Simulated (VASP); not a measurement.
# GeSe2 (P4_2/nmc) in VASP: phonons with PBE

Aim: the phonons of GeSe2 with PBE.

Program: VASP 6.6.1. These are calculated values, not measurements. Logs are shortened: lines on timing, memory, paths and dates and some standing lists are left out, and cuts for length are marked.

### 1 Starting point

It takes space group P4_2/nmc (No. 137, tetragonal). Conventional cell: a = 3.729 Å, b = 3.729 Å, c = 12.289 Å, α = 90.00°, β = 90.00°, γ = 90.00°. Ge (site symmetry -4m2) is surrounded by 4 Se at 2.41 Å. Se (site symmetry 2mm) is surrounded by 2 Ge at 2.41 Å.

The cell was built by a generator and needn't be a form met in nature.

### 2 Phonons, PBE

Input file POSCAR:

```
GeSe2
1.0
    3.7289200000      0.0000000000      0.0000000000
    0.0000000000      3.7289200000      0.0000000000
    0.0000000000      0.0000000000     12.2894100000
Ge Se
2 4
Direct
    0.0000000000      0.0000000000      0.5000000000
    0.5000000000      0.5000000000      0.0000000000
    0.0000000000      0.5000000000      0.3751320000
    0.5000000000      0.0000000000      0.6248680000
    0.0000000000      0.5000000000      0.8751320000
    0.5000000000      0.0000000000      0.1248680000
```

Input file INCAR.step1:

```
ALGO = Normal ; EDIFF = 1E-8
EDIFFG = -0.002 ; ENCUT = 520
GGA = PE ; IBRION = 2
ISIF = 3 ; ISMEAR = 0
KPAR = 8 ; LASPH = T
LCHARG = F ; LREAL = F
LWAVE = F ; NELM = 60
NSW = 40 ; PREC = Accurate
SIGMA = 0.1
```

Input file INCAR.step2:

```
ALGO = Normal ; EDIFF = 1E-8
ENCUT = 520 ; GGA = PE
IBRION = 6 ; ISIF = 2
ISMEAR = 0 ; KPAR = 8
LASPH = T ; LCHARG = F
LREAL = F ; LWAVE = F
NELM = 60 ; NFREE = 2
NSW = 1 ; POTIM = 0.015
PREC = Accurate ; SIGMA = 0.1
```

Input file KPOINTS:

```
k-points
0
Gamma
  8 8 4
```

Potentials or basis: VASP PAW PBE potentials, release 64 (Ge_d, Se).

Launch:

```bash
> cat potpaw_PBE.64/Ge_d/POTCAR potpaw_PBE.64/Se/POTCAR > POTCAR
> cp INCAR.step1 INCAR
> mpirun -np 8 vasp_std > vasp.out
> cp CONTCAR POSCAR
> cp INCAR.step2 INCAR
> mpirun -np 8 vasp_std > vasp.out
```

OUTCAR:

```text
EDIFF = 1E-8
   ENCUT = 520
   GGA = PE
   IBRION = 6
   ISIF = 2
   ISMEAR = 0
   LASPH = T
   LREAL = F
   NELM = 60
   NFREE = 2
   NSW = 1
   POTIM = 0.015
   PREC = Accurate

 ion  position               nearest neighbor table
   1  0.000  0.000  0.500-   3 2.41   4 2.41   3 2.41   4 2.41
   2  0.500  0.500  0.000-   5 2.41   6 2.41   6 2.41   5 2.41
   3  0.000  0.500  0.376-   1 2.41   1 2.41
   4  0.500  0.000  0.624-   1 2.41   1 2.41
   5  0.000  0.500  0.876-   2 2.41   2 2.41
   6  0.500  0.000  0.124-   2 2.41   2 2.41

  LATTYP: Found a simple tetragonal cell.
 ALAT       =     3.7273495081
 C/A-ratio  =     3.3208770579

  Lattice vectors:

 A1 = (   3.7273495081,   0.0000000000,   0.0000000000)
 A2 = (   0.0000000000,   3.7273495081,   0.0000000000)
 A3 = (   0.0000000000,   0.0000000000,  12.3780694682)

Analysis of symmetry for initial positions (statically):
=====================================================================
 Subroutine PRICEL returns:
 Original cell was already a primitive cell.

 Routine SETGRP: Setting up the symmetry group for a
 simple tetragonal supercell.

 Subroutine GETGRP returns: Found 16 space group operations
 (whereof  8 operations were pure point group operations)
 out of a pool of 16 trial point group operations.

The static configuration has the point symmetry D_2d.
 The point group associated with its full space group is D_4h.

Analysis of symmetry for dynamics (positions and initial velocities):
=====================================================================
 Subroutine PRICEL returns:
 Original cell was already a primitive cell.

 Routine SETGRP: Setting up the symmetry group for a
 simple tetragonal supercell.

 Subroutine GETGRP returns: Found 16 space group operations
 (whereof  8 operations were pure point group operations)
 out of a pool of 16 trial point group operations.

The dynamic configuration has the point symmetry D_2d.
 The point group associated with its full space group is D_4h.

 Subroutine INISYM returns: Found 16 space group operations
 (whereof  8 operations are pure point group operations),
 and found     1 'primitive' translations

----------------------------------------------------------------------------------------

                                     Primitive cell

  volume of cell :     171.9702

  direct lattice vectors                    reciprocal lattice vectors
     3.727349508  0.000000000  0.000000000     0.268287156  0.000000000  0.000000000
     0.000000000  3.727349508  0.000000000     0.000000000  0.268287156  0.000000000
     0.000000000  0.000000000 12.378069468     0.000000000  0.000000000  0.080788042

  length of vectors
     3.727349508  3.727349508 12.378069468     0.268287156  0.268287156  0.080788042

  position of ions in fractional coordinates (direct lattice)
     0.000000000  0.000000000  0.500000000
     0.500000000  0.500000000  0.000000000
     0.000000000  0.500000000  0.376024582
     0.500000000  0.000000000  0.623975418
     0.000000000  0.500000000  0.876024582
     0.500000000  0.000000000  0.123975418

  ion indices of the primitive-cell ions
   primitive index   ion index
                 1           1
                 2           2
                 3           3
                 4           4
                 5           5
                 6           6

[... 90 lines left out ...]
     AMIX     =   0.40;   BMIX     =  1.00
     AMIX_MAG =   1.60;   BMIX_MAG =  1.00
  volume/ion in A,a.u.               =      28.66       193.42
  Fermi-wavevector in a.u.,A,eV,Ry     =   1.098816  2.076461 16.427622  1.207396
  Thomas-Fermi vector in A             =   2.235200
   LORBIT       =      0    0 simple, 1 ext, 2 COOP (PROOUT), +10 PAW based schemes
   GGA     = PE    functional components
   LHFCALC =     F    Hartree Fock is set to
   AEXX    =    0.0000 exact exchange contribution
   IVDW    =     0    specifies the selected vdW correction
   LEPSILON=     F    determine dielectric tensor
   LRPA    =     F    only Hartree local field effects (RPA)
 finite differences with symmetry
 non-spin polarized calculation
 Gauss-broadening in eV      SIGMA  =   0.10
  energy-cutoff  :      520.00
  volume of cell :      171.97
 maximum number of plane-waves:      4652
 NGX is ok and might be reduce to    28
   NGX = 13   NGY = 13   NGZ = 47

--------------------------------------- Ionic step        1  -------------------------------------------

 number of electron      51.9999993 magnetization

 Free energy of the ion-electron system (eV)
  ---------------------------------------------------
  ext. energy  EPLUGINS =         0.00000000
  ---------------------------------------------------
  free energy    TOTEN  =       -24.31743010 eV

  energy without entropy =      -24.31631498  energy(sigma->0) =      -24.31687254

------------------------ aborting loop because EDIFF is reached ----------------------------------------

  FORCE on cell =-STRESS in cart. coord.  units (eV):
  Direction    XX          YY          ZZ          XY          YZ          ZX
  --------------------------------------------------------------------------------------
  -------------------------------------------------------------------------------------
  Total        0.0071569      0.0071569     -0.0031773      0.0000000      0.0000000     -0.0000000
  in kB        0.0666777      0.0666777     -0.0296021      0.0000000      0.0000000     -0.0000000
  external PRESSURE =       0.0345845 kB  Pullay stress =       0.0000000 kB
[... 101 lines left out ...]
  FREE ENERGIE OF THE ION-ELECTRON SYSTEM (eV)
  ---------------------------------------------------
  free  energy   TOTEN  =       -24.3166851757 eV

  energy  without entropy=      -24.3155702945  energy(sigma->0) =      -24.31612774

[... ionic steps 4 to 8 ...]

--------------------------------------- Ionic step        9  -------------------------------------------

 number of electron      51.9999994 magnetization

------------------------ aborting loop because EDIFF is reached ----------------------------------------
[... 75 lines left out ...]
--------------------------------------- Ionic step       11  -------------------------------------------

 number of electron      51.9999993 magnetization

 Free energy of the ion-electron system (eV)
  ---------------------------------------------------
  ext. energy  EPLUGINS =         0.00000000
  ---------------------------------------------------
  free energy    TOTEN  =       -24.31623708 eV

  energy without entropy =      -24.31510138  energy(sigma->0) =      -24.31566923

 E-fermi :   2.4414     XC(G=0):  -8.5808

 val. band max:        2.3972578766   @ k =   0.0000   0.0000   0.0000
 cond. band min:       2.6543648459   @ k =   0.0000   0.0000   0.2500
 fundamental gap:      0.2571069693
 Fermi energy:         2.4414265683

 k-point     1 :       0.0000    0.0000    0.0000
  band No.  band energies     occupation
      1     -23.0301      2.00000
      2     -23.0257      2.00000
      3     -23.0256      2.00000
      4     -23.0253      2.00000
      5     -23.0205      2.00000
      6     -23.0192      2.00000
[... 805 lines left out ...]
     30       5.7684      0.00000
     31       6.3533      0.00000

 [... further k-points ...]

------------------------ aborting loop because EDIFF is reached ----------------------------------------

  FORCE on cell =-STRESS in cart. coord.  units (eV):
  Direction    XX          YY          ZZ          XY          YZ          ZX
  --------------------------------------------------------------------------------------
  -------------------------------------------------------------------------------------
  Total       -0.0002042     -0.1222672     -0.2580377      0.0000000      0.0000000      0.0000000
  in kB       -0.0019020     -1.1391142     -2.4040343      0.0000000      0.0000000      0.0000000
  external PRESSURE =      -1.1816835 kB  Pullay stress =       0.0000000 kB
[... 21 lines left out ...]
  FREE ENERGIE OF THE ION-ELECTRON SYSTEM (eV)
  ---------------------------------------------------
  free  energy   TOTEN  =       -24.3162370842 eV

  energy  without entropy=      -24.3151013758  energy(sigma->0) =      -24.31566923

 INTERNAL STRAIN TENSORS FROM DISPLACED ATOMS
 ============================================

 INTERNAL STRAIN TENSOR FOR ION    1 for displacements in x,y,z  (eV/Angst):
          X           Y           Z          XY          YZ          ZX
  --------------------------------------------------------------------------------
  x     0.00000     0.00000     0.00000     0.00000     0.00000     8.38014
  y     0.00000     0.00000     0.00000     0.00000    -8.38015     0.00000
  z     9.03668    -9.03668     0.00000     0.00000     0.00000     0.00000

 INTERNAL STRAIN TENSOR FOR ION    6 for displacements in x,y,z  (eV/Angst):
          X           Y           Z          XY          YZ          ZX
  --------------------------------------------------------------------------------
  x     0.00000     0.00000     0.00000     0.00000     0.00000    -2.37057
  y     0.00000     0.00000     0.00000     0.00000   -10.46610     0.00000
  z    -0.39540    -8.98479   -16.99236     0.00000     0.00000     0.00000

 Eigenvectors and eigenvalues of the dynamical matrix
 ----------------------------------------------------

   1 f  =    9.820168 THz    61.701934 2PiTHz  327.565538 cm-1    40.612932 meV
             X         Y         Z           dx          dy          dz
      0.000000  0.000000  6.189035     0.000000    0.000000    0.587695
      1.863675  1.863675  0.000000    -0.000000    0.000000   -0.587695
      0.000000  1.863675  4.654458    -0.000000    0.000000   -0.278042
      1.863675  0.000000  7.723611    -0.000000   -0.000000   -0.278042
      0.000000  1.863675 10.843493     0.000000    0.000000    0.278042
      1.863675  0.000000  1.534576     0.000000   -0.000000    0.278042
[... 145 lines left out ...]
  18 f/i=    0.015175 THz     0.095349 2PiTHz    0.506195 cm-1     0.062760 meV
             X         Y         Z           dx          dy          dz
      0.000000  0.000000  6.189035     0.000000   -0.000000    0.395934
      1.863675  1.863675  0.000000     0.000000   -0.000000    0.395934
      0.000000  1.863675  4.654458     0.000000   -0.000000    0.414268
      1.863675  0.000000  7.723611     0.000000   -0.000000    0.414268
      0.000000  1.863675 10.843493     0.000000   -0.000000    0.414268
      1.863675  0.000000  1.534576     0.000000   -0.000000    0.414268

 ELASTIC MODULI CONTR FROM IONIC RELAXATION (kBar)
 Direction    XX          YY          ZZ          XY          YZ          ZX
 --------------------------------------------------------------------------------
 XX        -154.1989      5.3621   -269.6201      0.0000      0.0000      0.0000
 YY           5.3621   -154.1989   -269.6201      0.0000     -0.0000     -0.0000
 ZZ        -269.6201   -269.6201   -976.8422      0.0000      0.0000     -0.0000
 XY           0.0000      0.0000      0.0000      0.0000      0.0000      0.0000
 YZ           0.0000     -0.0000      0.0000      0.0000   -363.3495     -0.0000
 ZX           0.0000     -0.0000     -0.0000      0.0000     -0.0000   -363.3489
 --------------------------------------------------------------------------------
```

It took 15 min on 8 MPI ranks of Intel Xeon Platinum 8488C (Sapphire Rapids), shared host; peak memory 0.8 GiB.

Results:

```yaml
Relaxed_volume: 28.66 Å³/atom
Relaxed_cell: a = 3.727 Å, b = 3.727 Å, c = 12.378 Å, α = 90.00°, β = 90.00°, γ = 90.00°
Space_group_after_relaxing_to_0.05_Å: P4_2/nmc (No. 137)
Highest_phonon_frequency_at_Γ_LO-TO_splitting_left_out: 328 cm⁻¹
```

Step by step:
```tsv
step	energy change (eV)	largest force (eV/Å)	pressure (GPa)	volume (Å³)
1	0.0000	0.0047	0.00	170.88
2	0.0000	0.0041	0.01	170.89
3	0.0000	0.0023	0.02	170.92
4	0.0000	0.0012	0.04	170.99
5	-0.0001	0.0085	0.08	171.11
6	-0.0001	0.0058	0.06	171.06
7	-0.0001	0.0057	0.06	171.07
8	-0.0001	0.0054	0.06	171.09
9	-0.0001	0.0049	0.06	171.12
10	-0.0001	0.0038	0.06	171.17
11	-0.0001	0.0017	0.05	171.29
12	-0.0001	0.0024	0.03	171.52
13	-0.0001	0.0107	-0.01	171.98
14	-0.0001	0.0067	0.01	171.77
15	-0.0002	0.0054	0.01	171.82
16	-0.0002	0.0016	0.00	171.97
```

Final structure:
```
Ge Se
1.0
     3.72735    0.00000    0.00000
     0.00000    3.72735    0.00000
     0.00000    0.00000   12.37807
Ge Se
2 4
Cartesian
  0.0000 0.0000 6.1890
  1.8637 1.8637 0.0000
  0.0000 1.8637 4.6545
  1.8637 0.0000 7.7236
  0.0000 1.8637 10.8435
  1.8637 0.0000 1.5346
```

Phonon frequencies in cm⁻¹ (negative: imaginary):
```
              q point                                                  frequencies
(0.000, 0.000, 0.000)  -1 0 0 14 14 23 69 69 77 77 195 197 213 213 215 215 326 328
```

Caveat: this functional lacks dispersion, which binds the layers, so the pressure and a relaxed spacing across them are unreliable.
